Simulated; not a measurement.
# Calculated with an electronic-structure code: Ni3Pb2Se2, relaxation

Run with:

```bash
dft run input.yaml --threads 1 --pin off --max-ram 2560MiB --backend cpu --events-out ev --progress --plain --runs-dir out
```

The input file (plane waves):

```yaml
crystal:
  lattice:
    - [2.896643, -1.672375, -4.730192]
    - [0.0, 3.34476, -4.730192]
    - [2.896643, 1.672375, 4.730192]
  atoms:
    - { symbol: Pb, position: [0.0, 0.0, 0.0] }
    - { symbol: Pb, position: [0.5, 0.5, 0.5] }
    - { symbol: Ni, position: [0.5, 0.0, 0.5] }
    - { symbol: Ni, position: [0.0, 0.5, 0.5] }
    - { symbol: Ni, position: [0.0, 0.0, 0.5] }
    - { symbol: Se, position: [0.285, 0.285, 0.855] }
    - { symbol: Se, position: [0.715, 0.715, 0.145] }
  symmetry: { tolerance: 0.0003 }
kpoints:
  mp_grid: { grid: [4, 4, 4], shift: [0, 0, 0] }
magnetization:
  spin_polarized: false
scf:
  occupations: { method: gaussian, width: 0.0231 }
hamiltonian:
  pseudopotentials: { kind: paw }
  xc: pbe
  hubbard: { sites: [{ species: Ni, l: d, u_eff: 6.0 }], double_counting: fll }
basis:
  ecutwfc: "33.1 Ry"
output:
  forces: true
  stress: true
  eigenvalues: true
  write_density: true
  write_potential: true
  elf: true
  volumetric_format: npy
relax:
  max_steps: 40
  cell: {}
```

Origin of the cell: a known structure type with other elements, at an estimated volume, so it need not be a known compound.

Output (shortened):

```
Warning: crystal.lattice misses the space group found at crystal.symmetry.tolerance 3.0e-4 in a digit that the deck types, which is why this is a warning: making the lattice exact moves one o […]
Pb: projections on atomic orbitals take those of the free atom [Xe 4f14] 5d10 6s2 6p2, of charge +0.00 (hamiltonian.pseudopotentials.projection_atoms); the dataset's partial waves leave at mo […]
Ni: projections on atomic orbitals take those of the free atom [Ne] 3s2 3p6 3d8 4s2, of charge +0.00 (hamiltonian.pseudopotentials.projection_atoms); the dataset's partial waves leave at most […]
Se: projections on atomic orbitals take those of the free atom [Ar] 3d10 4s2 4p4, of charge +0.00 (hamiltonian.pseudopotentials.projection_atoms); the dataset's partial waves leave at most 2. […]
Pseudopotentials: kind: paw
Pseudopotential: Pb, paw, valence charge 14, recommended cutoff 420 eV (normal), Pb.paw
Pseudopotential: Ni, paw, valence charge 18, recommended cutoff 420 eV (normal), Ni.paw
Pseudopotential: Se, paw, valence charge 16, recommended cutoff 420 eV (normal), Se.paw
Functional definition: PBE
  exchange = pbe_x(kappa = kappa, mu = beta*pi^2/3)
  correlation = pbe_c(beta = beta)
Crystal: 7 atoms, lattice volume = 137.486 Å³
[… 11 lines left out …]
Initial density: superposition of atomic densities (chi_scale 0.1, normalization cell, long waves of neutral atoms under a Hubbard term (reshape's long-wave potential 0.01 eV rms, cloud 2.70 Å wide))
Functional: x = pbe(κ = 0.804, μ = 0.219515), c = pbe(β = 0.066725)
SCF iter   1: F=—  HF=-52290.170394 eV  Δρ=3.07e-1  dr2=1.29e2  defer=8
SCF iter   2: F=—  HF=-52278.280740 eV  Δρ=3.31e-1  dr2=8.25e1  defer=57
SCF iter   3: F=—  HF=-52267.225711 eV  Δρ=9.13e-2  dr2=1.76e1  defer=59
SCF iter   4: F=—  HF=-52265.532631 eV  Δρ=1.35e-1  dr2=1.78e1  defer=59
SCF iter   5: F=—  HF=-52265.021243 eV  Δρ=1.03e-1  dr2=1.05e1  defer=59
SCF iter   6: F=—  HF=-52264.260441 eV  Δρ=1.88e-2  dr2=3.42e-1  defer=59
SCF iter   7: F=—  HF=-52264.234261 eV  Δρ=8.57e-3  dr2=8.19e-2  defer=59
SCF iter   8: F=—  HF=-52264.228883 eV  Δρ=1.04e-3  dr2=7.22e-4  defer=59
SCF iter   9: F=—  HF=-52264.229333 eV  Δρ=3.84e-4  dr2=2.57e-4  defer=59
SCF iter  10: F=—  HF=-52264.229327 eV  Δρ=1.06e-4  dr2=1.47e-5  defer=59
SCF iter  11: F=—  HF=-52264.229412 eV  Δρ=2.74e-5  dr2=8.15e-7  defer=59
SCF iter  12: F=-52264.229412 eV  HF=-52264.229412 eV  Δρ=1.01e-5  dr2=9.74e-8
relax step   1: F+E_penalty+E_count = -52264.229412 eV  Δ(F+E_penalty+E_count) = +0.000e0 eV  max|allowed force component| = 1.067e0 eV/Å  Δτ_max = 0.0000 Å  P = -2.219 GPa  Ω = 137.486 Å³  ( […]
relax step   2: F+E_penalty+E_count = -52264.359269 eV  Δ(F+E_penalty+E_count) = -1.299e-1 eV  max|allowed force component| = 1.362e-1 eV/Å  Δτ_max = 0.1146 Å  P = -1.480 GPa  Ω = 140.034 Å³ […]
relax step   3: F+E_penalty+E_count = -52264.374894 eV  Δ(F+E_penalty+E_count) = -1.562e-2 eV  max|allowed force component| = 1.470e-2 eV/Å  Δτ_max = 0.0054 Å  P = +0.041 GPa  Ω = 137.096 Å³ […]
relax step   4: F+E_penalty+E_count = -52264.376032 eV  Δ(F+E_penalty+E_count) = -1.139e-3 eV  max|allowed force component| = 1.627e-2 eV/Å  Δτ_max = 0.0050 Å  P = +0.052 GPa  Ω = 136.930 Å³ […]
relax step   5: F+E_penalty+E_count = -52264.376470 eV  Δ(F+E_penalty+E_count) = -4.377e-4 eV  max|allowed force component| = 1.552e-4 eV/Å  Δτ_max = 0.0015 Å  P = +0.047 GPa  Ω = 137.086 Å³ […]
relax step   6: F+E_penalty+E_count = -52264.376477 eV  Δ(F+E_penalty+E_count) = -6.719e-6 eV  max|allowed force component| = 2.968e-4 eV/Å  Δτ_max = 0.0005 Å  P = +0.000 GPa  Ω = 137.213 Å³ […]
relax step   7: F+E_penalty+E_count = -52264.376477 eV  Δ(F+E_penalty+E_count) = -2.373e-7 eV  max|allowed force component| = 2.598e-4 eV/Å  Δτ_max = 0.0000 Å  P = -0.001 GPa  Ω = 137.213 Å³  stress off target by 4.32e-3 GPa […]
SCF 7 converged in 6 iterations: F = -52264.376477 eV  dr2 = 3.10e-11
basis re-selected at this cell: Δ(F+E_penalty+E_count) = -2.373e-7 eV, ΔP = -0.001 GPa vs the last step (what re-selecting the basis moved, of the pressure what is left beyond the Pulay corre […]
SCF converged after 6 iterations
Free energy (F): -52264.376477 eV
Harris-Foulkes:  -52264.376477 eV  (|F-HF|=2.18e-11)
Internal energy: -52264.375021 eV  (E = F + TS)
E sigma→0 (E₀):  -52264.375749 eV
Entropy (-TS):   -0.001456 eV (-0.208 meV/atom)
Fermi energy:    12.026933 eV
--- Per-component energies (eV) ---
  E_band       = -1833.366137
  E_kinetic    = 1679.314163
  E_local      = -20849.325129  (includes V_loc(G=0)·N_el)
  E_nonlocal   = 1464.105734
  E_hartree    = 9305.607598
  E_xc         = -901.734301
  E_vxc        = -785.962855  (∫ρ·V_xc dr)
  E_hubbard    = 6.757201  (on-site DFT+U / exact-exchange correction)
  E_vhub       = -68.496046  (the Hubbard potential's part of the band-sum identity)
  E_paw        = -29565.284694  (= ΣΔE_a)
  E_vpaw       = -1884.216944  (= ΣTr[D̂ρ^β])
  E_aug_tail   = -0.000213  (compensation charges beyond the density's cutoff)
  E_ewald      = -13403.815380
  E_smearing   = -0.001456  (= −TS)
  Σ components = -52264.376477   (vs F -52264.376477, Δ=0.00e0)
--- Forces (eV/Å), atoms counted from 1 ---
  atom   1  Pb     0.000000     0.000000    -0.000000
  atom   2  Pb    -0.000000     0.000000     0.000000
  atom   3  Ni     0.000000     0.000000     0.000000
  atom   4  Ni     0.000000     0.000000    -0.000000
  atom   5  Ni    -0.000000    -0.000000     0.000000
  atom   6  Se    -0.000260    -0.000150    -0.000106
  atom   7  Se     0.000260     0.000150     0.000106
  max |Σ_I F_I| component: 1.19e-18 eV/Å
--- Stress (GPa, compression-positive) ---
       -0.002441      -0.002167      -0.001533
       -0.002167       0.000061      -0.000885
       -0.001533      -0.000885       0.000687
  P = ⅓ Tr σ = -0.0006 GPa (-0.006 kbar)
Occupation matrices written to <dir>
--- Relaxed structure (6 steps of the walk, 6 accepted, 1 SCFs on fresh bases) ---
  F+E_penalty+E_count = -52264.376477 eV   max|allowed force component| = 2.598e-4 eV/Å   (the final SCF, on the basis selected at the relaxed cell)
  cell:  # Å, volume = 137.2134 Å³
    - [2.873428, -1.658973, -4.692289]
    - [2.544e-13, 3.317951, -4.692288]
    - [2.959245, 1.708519, 4.727324]
  atoms:
    - { symbol: Pb, position: [2.137e-19, -6.567e-19, -2.137e-19] }
    - { symbol: Pb, position: [0.500000, 0.5, 0.500000] }
    - { symbol: Ni, position: [0.500000, 4.510e-17, 0.500000] }
    - { symbol: Ni, position: [6.938e-18, 0.500000, 0.500000] }
    - { symbol: Ni, position: [-2.775e-17, 5.551e-17, 0.5] }
    - { symbol: Se, position: [0.277511, 0.277511, 0.832533] }
    - { symbol: Se, position: [0.722489, 0.722489, 0.167467] }
```

Caveats: no spin polarisation, so a magnetic state may lie lower; no spin-orbit coupling, though heavy elements are present; the k mesh is coarse if the cell is a metal; the relaxation held the start's symmetry, so the end may be a saddle point.

The run took 46 s on 1 thread of Intel(R) Xeon(R) 6975P-C (Granite Rapids) (shared host), peak memory 0.65 GiB, from the program's own first density.
